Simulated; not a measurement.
Relaxed sheet of Hf2NF2 (a trial structure of the M2XT2 fcc type):

```
CELL_PARAMETERS angstrom
3.24252 0.00000 0.00000
-1.62126 2.80811 0.00000
0.00000 0.00000 34.00000
ATOMIC_POSITIONS crystal
Hf 0.33333 0.66667 0.53381
Hf 0.66667 0.33333 0.46619
N 0.00000 0.00000 0.50000
F 0.66667 0.33333 0.57345
F 0.33333 0.66667 0.42655
```

Computed with DFT PBE+D3(BJ), scalar-relativistic, plane waves, PAW. Plane waves to 420 eV, a k mesh through Γ of 12×12×1 on the computed 5-atom cell and Gaussian smearing (0.10 eV); no spin polarisation. The sheet is isolated along c (Coulomb cut-off).

Atoms relax at each strain; stress is positive in compression. Unstrained: gap none (metal or semimetal), thickness 4.995 Å.

(1) How does it respond to biaxial strain of -4, -2, +2, +4, +7 %?

Spin-orbit coupling is left out, which matters for the bands of heavy elements. Spin polarisation was left out, and a magnetic state may lie lower.

Results:

(1)
```tsv
strain (%)	ΔE (meV/cell)	σxx (N/m)	σyy (N/m)	gap	thickness (Å)
-4	55.8	5.09	5.09	none (metal or semimetal)	5.312
-2	-0.8	0.33	0.33	none (metal or semimetal)	5.194
+2	43.8	-3.70	-3.70	none (metal or semimetal)	4.894
+4	171.1	-7.11	-7.11	none (metal or semimetal)	4.807
+7	509.0	-11.62	-11.62	none (metal or semimetal)	4.699
```

Wall time of the runs with 5 atoms in the input, where recorded: PBE+D3(BJ) relaxation (5 runs), 89 s to 1.9 min each; PBE+D3(BJ) cell relaxation, 2.6 min. They ran on one thread (processor not recorded). This isn't a like-for-like benchmark. The program was a development build.
